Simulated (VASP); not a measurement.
# PbSe (Fm-3m) in VASP: notebook, part 2 of 2

VASP 6.6.1.

## Step 3: Single point, PBE

This run uses another cell than the first one, of 30.04 Å³/atom.

INCAR reads:

```
SYSTEM = PbSe
PREC = Accurate ; ENCUT = 500
EDIFF = 1E-6 ; ISMEAR = 0
SIGMA = 0.02 ; LREAL = .False.
LASPH = .True. ; NELM = 120
ALGO = Normal ; ISIF = 2
LWAVE = .False. ; LCHARG = .False.
GGA = PE ; NBANDS = 17
GGA_COMPAT = .False.
```

KPOINTS reads:

```
Automatic mesh
0
Gamma
  10 10 10
  0 0 0
```

POSCAR reads:

```
PbSe
1.0
    0.0000000000      3.1087319932      3.1087319932
    3.1087319932      0.0000000000      3.1087319932
    3.1087319932      3.1087319932      0.0000000000
Pb Se
1 1
Direct
    0.0000000000      0.0000000000      0.0000000000
    0.5000000000      0.5000000000      0.5000000000
```

Potentials or basis: VASP PAW PBE potentials, release 64 (Pb_d, Se).

The run is started by

```
$ cat potpaw_PBE.64/Pb_d/POTCAR potpaw_PBE.64/Se/POTCAR > POTCAR
$ mpirun -np 1 vasp_std > vasp.out
```

OUTCAR:

```text
SYSTEM = PbSe
   PREC = Accurate
   ENCUT = 500
   EDIFF = 1E-6
   ISMEAR = 0
   LREAL = .False.
   LASPH = .True.
   NELM = 120
   ISIF = 2
   GGA = PE

 ion  position               nearest neighbor table
   1  0.000  0.000  0.000-   2 3.11   2 3.11   2 3.11   2 3.11   2 3.11   2 3.11
   2  0.500  0.500  0.500-   1 3.11   1 3.11   1 3.11   1 3.11   1 3.11   1 3.11

  LATTYP: Found a face centered cubic cell.
 ALAT       =     6.2174639864

  Lattice vectors:

 A1 = (   0.0000000000,   3.1087319932,   3.1087319932)
 A2 = (   3.1087319932,   0.0000000000,   3.1087319932)
 A3 = (   3.1087319932,   3.1087319932,   0.0000000000)

Analysis of symmetry for initial positions (statically):
=====================================================================
 Subroutine PRICEL returns:
 Original cell was already a primitive cell.

 Routine SETGRP: Setting up the symmetry group for a
 face centered cubic supercell.

 Subroutine GETGRP returns: Found 48 space group operations
 (whereof 48 operations were pure point group operations)
 out of a pool of 48 trial point group operations.

The static configuration has the point symmetry O_h .

Analysis of symmetry for dynamics (positions and initial velocities):
=====================================================================
 Subroutine PRICEL returns:
 Original cell was already a primitive cell.

 Routine SETGRP: Setting up the symmetry group for a
 face centered cubic supercell.

 Subroutine GETGRP returns: Found 48 space group operations
 (whereof 48 operations were pure point group operations)
 out of a pool of 48 trial point group operations.

The dynamic configuration has the point symmetry O_h .

 Subroutine INISYM returns: Found 48 space group operations
 (whereof 48 operations are pure point group operations),
 and found     1 'primitive' translations

----------------------------------------------------------------------------------------

                                     Primitive cell

  volume of cell :      60.0869

  direct lattice vectors                    reciprocal lattice vectors
     0.000000000  3.108731993  3.108731993    -0.160837281  0.160837281  0.160837281
     3.108731993  0.000000000  3.108731993     0.160837281 -0.160837281  0.160837281
     3.108731993  3.108731993  0.000000000     0.160837281  0.160837281 -0.160837281

  length of vectors
     4.396410947  4.396410947  4.396410947     0.278578342  0.278578342  0.278578342

  position of ions in fractional coordinates (direct lattice)
     0.000000000  0.000000000  0.000000000
     0.500000000  0.500000000  0.500000000

  ion indices of the primitive-cell ions
   primitive index   ion index
                 1           1
                 2           2

----------------------------------------------------------------------------------------

 KPOINTS: Automatic mesh

Automatic generation of k-mesh.
 Grid dimensions read from file:
 generate k-points for:   10   10   10

 Generating k-lattice:

  Cartesian coordinates                     Fractional coordinates (reciprocal lattice)
    -0.016083728  0.016083728  0.016083728     0.100000000  0.000000000  0.000000000
     0.016083728 -0.016083728  0.016083728     0.000000000  0.100000000  0.000000000
     0.016083728  0.016083728 -0.016083728     0.000000000  0.000000000  0.100000000

  Length of vectors
     0.027857834  0.027857834  0.027857834

  Shift w.r.t. Gamma in fractional coordinates (k-lattice)
     0.000000000  0.000000000  0.000000000

 Subroutine IBZKPT returns following result:
 ===========================================

 Found     47 irreducible k-points:

 Following reciprocal coordinates:
            Coordinates               Weight
  0.000000  0.000000  0.000000      1.000000
  0.100000  0.000000  0.000000      8.000000
  0.200000  0.000000  0.000000      8.000000
  0.300000  0.000000  0.000000      8.000000
  0.400000  0.000000  0.000000      8.000000
  0.500000  0.000000  0.000000      4.000000
[... 16 lines left out ...]
  0.300000  0.300000  0.000000      6.000000
  0.400000  0.300000  0.000000     24.000000
 [... further k-points ...]
   k-points           NKPTS =     47   k-points in BZ     NKDIM =     47   number of bands    NBANDS=     17
   number of dos      NEDOS =    301   number of ions     NIONS =      2
   total plane-waves  NPLWV =  32768
   dimension x,y,z NGX =    32 NGY =   32 NGZ =   32
   dimension x,y,z NGXF=    64 NGYF=   64 NGZF=   64
   ions per type =               1   1
   NGX,Y,Z   is equivalent  to a cutoff of  12.10, 12.10, 12.10 a.u.
   NGXF,Y,Z  is equivalent  to a cutoff of  24.20, 24.20, 24.20 a.u.
 SYSTEM =  PbSe
   PREC   = accura    normal or accurate (medium, high low for compatibility)
   ISTART =      0    job   : 0-new  1-cont  2-samecut
   ICHARG =      2    charge: 1-file 2-atom 10-const
   ISPIN  =      1    spin polarized calculation?
   LNONCOLLINEAR =      F non collinear calculations
   LSORBIT =      F    spin-orbit coupling
   LASPH  =      T    aspherical Exc in radial PAW
   ENCUT  =  500.0 eV  36.75 Ry    6.06 a.u.   8.02  8.02  8.02*2*pi/ulx,y,z
   NELM   =    120;   NELMIN=  2; NELMDL= -5     # of ELM steps
   EDIFF  = 0.1E-05   stopping-criterion for ELM
   LREAL  =      F    real-space projection
   EDIFFG = 0.1E-04   stopping-criterion for IOM
   NSW    =      0    number of steps for IOM
   IBRION =     -1    ionic relax: 0-MD 1-quasi-New 2-CG
   NFREE  =      0    steps in history (QN), initial steepest desc. (CG)
   ISIF   =      2    stress and relaxation
   ISYM   =      2    0-nonsym 1-usesym 2-fastsym
   POTIM  = 0.5000    time-step for ionic-motion
   TEBEG  =    0.0;   TEEND  =   0.0 temperature during run
   PSTRESS=    0.0 pullay stress
   NELECT =      20.0000    total number of electrons
   NUPDOWN=      -1.0000    fix difference up-down
   EMIN   =  10.00;   EMAX   =-10.00  energy-range for DOS
   EFERMI =   0.00;   METHOD = LEGACY
   ISMEAR =     0;   SIGMA  =   0.02  broadening in eV -4-tet -1-fermi 0-gaus
   EFERMI_NEDOS =   21; number of points for ismear=-14 and -15
   IALGO  =     38    algorithm
   IMIX   =      4    mixing-type and parameters
     AMIX     =   0.40;   BMIX     =  1.00
     AMIX_MAG =   1.60;   BMIX_MAG =  1.00
  volume/ion in A,a.u.               =      30.04       202.74
  Fermi-wavevector in a.u.,A,eV,Ry     =   1.134553  2.143995 17.513570  1.287211
  Thomas-Fermi vector in A             =   2.271257
   LORBIT       =      0    0 simple, 1 ext, 2 COOP (PROOUT), +10 PAW based schemes
   GGA     = PE    functional components
   LHFCALC =     F    Hartree Fock is set to
   AEXX    =    0.0000 exact exchange contribution
   IVDW    =     0    specifies the selected vdW correction
   LEPSILON=     F    determine dielectric tensor
   LRPA    =     F    only Hartree local field effects (RPA)
 non-spin polarized calculation
 Gauss-broadening in eV      SIGMA  =   0.02
  energy-cutoff  :      500.00
  volume of cell :       60.09
 maximum number of plane-waves:      1542
   NGX = 17   NGY = 17   NGZ = 17

 number of electron      19.9999995 magnetization

 Free energy of the ion-electron system (eV)
  ---------------------------------------------------
  ext. energy  EPLUGINS =         0.00000000
  ---------------------------------------------------
  free energy    TOTEN  =        -8.19817323 eV

  energy without entropy =       -8.19817323  energy(sigma->0) =       -8.19817323

 E-fermi :   4.6403     XC(G=0):  -9.3158

 val. band max:        4.4695553267   @ k =   0.5000   0.0000   0.0000
 cond. band min:       4.9068169149   @ k =   0.5000   0.0000   0.0000
 fundamental gap:      0.4372615883
 Fermi energy:         4.6403272814

 k-point     1 :       0.0000    0.0000    0.0000
  band No.  band energies     occupation
      1     -12.2645      2.00000
      2     -12.2645      2.00000
      3     -12.2645      2.00000
      4     -12.2583      2.00000
      5     -12.2583      2.00000
      6      -8.7055      2.00000
[... 9 lines left out ...]
     16      11.1188      0.00000
     17      12.6212      0.00000

 k-point     2 :       0.1000    0.0000    0.0000
  band No.  band energies     occupation
      1     -12.2642      2.00000
      2     -12.2635      2.00000
      3     -12.2635      2.00000
      4     -12.2587      2.00000
      5     -12.2587      2.00000
      6      -8.6355      2.00000
[... 9 lines left out ...]
     16      11.3344      0.00000
     17      13.3449      0.00000
[... 421 lines left out ...]
 k-point    24 :       0.4000    0.3000    0.0000
  band No.  band energies     occupation
      1     -12.3251      2.00000
      2     -12.2740      2.00000
      3     -12.2494      2.00000
      4     -12.2368      2.00000
      5     -12.2345      2.00000
      6      -7.7405      2.00000
[... 9 lines left out ...]
     16      15.1678      0.00000
     17      15.8907      0.00000

 [... further k-points ...]
[... 5 lines left out ...]
  --------------------------------------------------------------------------------------
  -------------------------------------------------------------------------------------
  Total       -0.0030325     -0.0030325     -0.0030325      0.0000000      0.0000000      0.0000000
  in kB       -0.0808608     -0.0808608     -0.0808608      0.0000000      0.0000000      0.0000000
  external PRESSURE =      -0.0808608 kB  Pullay stress =       0.0000000 kB

 VOLUME and BASIS-vectors are now :
 -----------------------------------------------------------------------------
  energy-cutoff  :      500.00
  volume of cell :       60.09
      direct lattice vectors                 reciprocal lattice vectors
     0.000000000  3.108731993  3.108731993    -0.160837281  0.160837281  0.160837281
     3.108731993  0.000000000  3.108731993     0.160837281 -0.160837281  0.160837281
     3.108731993  3.108731993  0.000000000     0.160837281  0.160837281 -0.160837281

 POSITION                                       TOTAL-FORCE (eV/Angst)
 -----------------------------------------------------------------------------------
      0.00000      0.00000      0.00000        -0.000000      0.000000     -0.000000
      3.10873      3.10873      3.10873         0.000000     -0.000000      0.000000
 -----------------------------------------------------------------------------------
    total drift:                                0.000000     -0.000000     -0.000000

  FREE ENERGIE OF THE ION-ELECTRON SYSTEM (eV)
  ---------------------------------------------------
  free  energy   TOTEN  =        -8.1981732268 eV

  energy  without entropy=       -8.1981732268  energy(sigma->0) =       -8.19817323
```

Wall time 43 s (1 thread of Intel Xeon (Emerald Rapids), shared host); peak memory 0.2 GiB.

Results:

```
Free energy            : -8.1982 eV
Pressure               : 0.0 GPa
Band gap on the k mesh : 0.44 eV
```

Caveat: spin-orbit coupling is left out, which moves the levels of the heavy elements.

## Step 4: Single point, PBE

This run uses another cell than the first one, of 30.04 Å³/atom.

INCAR reads:

```
PREC     = Accurate       # precision mode
ENCUT    = 500            # plane-wave cutoff, eV
EDIFF    = 1E-6           # SCF threshold, eV
ISMEAR   = 0              # smearing method
SIGMA    = 0.02           # smearing width, eV
LREAL    = False          # projectors in reciprocal space
LASPH    = True           # aspherical terms in the spheres
NELM     = 120            # most SCF steps
ALGO     = Normal         # electronic algorithm
ISIF     = 2              # what is computed and relaxed
LWAVE    = False          # write WAVECAR
LCHARG   = False          # write CHGCAR
GGA      = PE             # functional
NBANDS   = 17             # bands
GGA_COMPAT= False
```

KPOINTS reads:

```
regular mesh
0
Gamma
  10 10 10
```

POSCAR is that of step 3.

The run is started by

```
$ cat potpaw_PBE.64/Pb_d/POTCAR potpaw_PBE.64/Se/POTCAR > POTCAR
$ mpirun -np 1 vasp_std > vasp.out
```

It took 23 s on 1 thread of Intel Xeon 8481C, shared host; peak memory 0.2 GiB.

Results (log left out):

- Free energy: -8.1982 eV
- Pressure: 0.0 GPa
- Band gap on the k mesh: 0.44 eV

Levels at points of the mesh, in eV from the valence-band top:
```tsv
k point	band 7	band 8	band 9	band 10	band 11	band 12	band 13	band 14
(0.00, 0.00, 0.00)	-6.34	-1.64	-1.64	-1.64	4.64	4.64	4.64	6.65
(0.50, 0.00, 0.00)	-8.52	-1.26	-1.26	0.00	0.44	1.83	1.83	8.53
(0.50, 0.50, 0.00)	-7.28	-4.57	-2.91	-2.91	3.92	5.47	5.47	5.88
```

Caveat: spin-orbit coupling is left out, which moves the levels of the heavy elements.

## Step 5: How close it comes

Step 3. Against the measured gap of PbSe, 0.15 eV (direct; 4.2 K; a printed reference work, monograph), the calculated 0.44 eV is off by +0.29 eV. 2 values of this kind are on record (0.15 to 0.28 eV); this one was drawn at random. Spin-orbit coupling on Pb, Se is left out. The value is that of PBE on a finite k mesh, which can miss the band edges, without temperature or zero-point motion.

Step 4. A measured gap of PbSe is 0.28 eV (direct; 300 K; a printed reference work, monograph); the calculated 0.44 eV misses it by +0.16 eV. 2 values of this kind are on record (0.15 to 0.28 eV); this one was drawn at random. Spin-orbit coupling on Pb, Se is left out. The value is that of PBE on a finite k mesh, which can miss the band edges, without temperature or zero-point motion.
